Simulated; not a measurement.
Trial structures of Sn₅H: starts and ends

Level of theory: DFT PBE, scalar-relativistic, plane waves, PAW. All cells share a 420 eV cutoff and Γ-centred k meshes spaced about 0.3 Å⁻¹ or finer (0.25 for metals, 2π included). No spin polarisation in the final relaxations.

Each guess was relaxed in cell and atoms at zero pressure, within the symmetry of its start. Temperature and zero-point effects are left out. Coordination counts Sn atoms around H (those within 1.25 times the shortest such distance or 1.15 times the sum of covalent radii, 1.27 where that leaves under three; the shortest distance is added where it exceeds 1.18 times the sum of covalent radii).

```tsv
guess	made from	start group	V start (Å³/atom)	end group	V end (Å³/atom)	coordination at the end	gap on mesh (eV)	E over the lowest end (meV/atom)
1	random cell	R-3m	29.5	R-3m	24.1	H 2	0	119
2	a cell proposed by chemical analogy	R-3m	23.5	?	?	?	?	?
3	a cell proposed by chemical analogy	P-3m1	31.7	P-3m1	33.4	H 1	0.09	0
4	a cell proposed by chemical analogy	P-6m2	23.5	P-6m2	24.4	H 6 from 2.5 Å	0	151
5	a cell proposed by chemical analogy	I4/mmm	23.5	I4/mmm	23.9	H 6	0	144
```

Guess 2 as it starts:

```cif
data_structure
_symmetry_space_group_name_H-M 'R-3m:H'
_symmetry_Int_Tables_number 166
_cell_length_a 3.4000
_cell_length_b 3.4000
_cell_length_c 42.3000
_cell_angle_alpha 90.000
_cell_angle_beta 90.000
_cell_angle_gamma 120.000
_cell_volume 423.48
loop_
_atom_site_label
_atom_site_type_symbol
_atom_site_symmetry_multiplicity
_atom_site_Wyckoff_symbol
_atom_site_fract_x
_atom_site_fract_y
_atom_site_fract_z
_atom_site_occupancy
Sn1 Sn 3 a 0.00000 0.00000 0.00000 1
Sn2 Sn 6 c 0.66667 0.33333 0.93333 1
Sn3 Sn 6 c 0.33333 0.66667 0.86667 1
H1 H 3 b 0.66667 0.33333 0.83333 1
```

Problem. Predict the end of this guess and its energy over the lowest end.

Solution. It ends in space group R-3m (No. 166), with a = 3.384 Å, c = 43.250 Å, 23.8 Å³/atom and no gap. It lies 152 meV/atom over the lowest end, within the noise of guess 4 and so the highest of the set. Counting Sn atoms around H, this end has H 6 from 2.5 Å and the lowest (guess 3) has H 1.

```
Sn H
1.0
     1.69204    0.97690   14.41673
    -1.69204    0.97690   14.41673
     0.00000   -1.95380   14.41673
Sn H
5 1
Direct
  0.00000 0.00000 0.00000
  0.60060 0.60060 0.60060
  0.20256 0.20256 0.20256
  0.79744 0.79744 0.79744
  0.39940 0.39940 0.39940
  0.50000 0.50000 0.50000
```

Energies over the elements count from the elements' standard structures at the same level (H₂ as a molecule), with no fitted energy shifts. The references include grey tin.

Problem. Is the lowest end bound against the elements?

Solution. No: its formation energy is +0.075 eV/atom. It can't be a ground state, since the elements alone are lower.

The k mesh leaves some 4 meV/atom of noise in the energy of each metallic cell. No dispersion correction is applied, so the spacing and binding between layers, chains or molecules are poorly described (P-3m1), and this can change margins and order among such cells. Kohn–Sham gaps at this level usually fall short of measured ones. A magnetic state wasn't ruled out in cells without spin, among them R-3m at 24.1 Å³/atom, I4/mmm, P-6m2, R-3m at 23.8 Å³/atom. With hydrogen, zero-point motion can shift formation energies by some tens of meV/atom. Cells relaxed within their symmetry can be saddle points. A lower structure may well exist outside this small set. Some types were kept out of the candidates beforehand, so the set may lack a known form.

Cost: 10 of the runs behind this (PBE cell relaxation; inputs of 6 to 12 atoms) took 22 s to 9.7 min of wall time each (median 61 s), on one thread of Arm Neoverse V2. Launch command: `dft run input.yaml --threads 1 --pin off --max-ram 2560MiB --backend cpu --events-out ev --progress --plain --runs-dir out`. The hosts were shared with other jobs. The program was a development build.
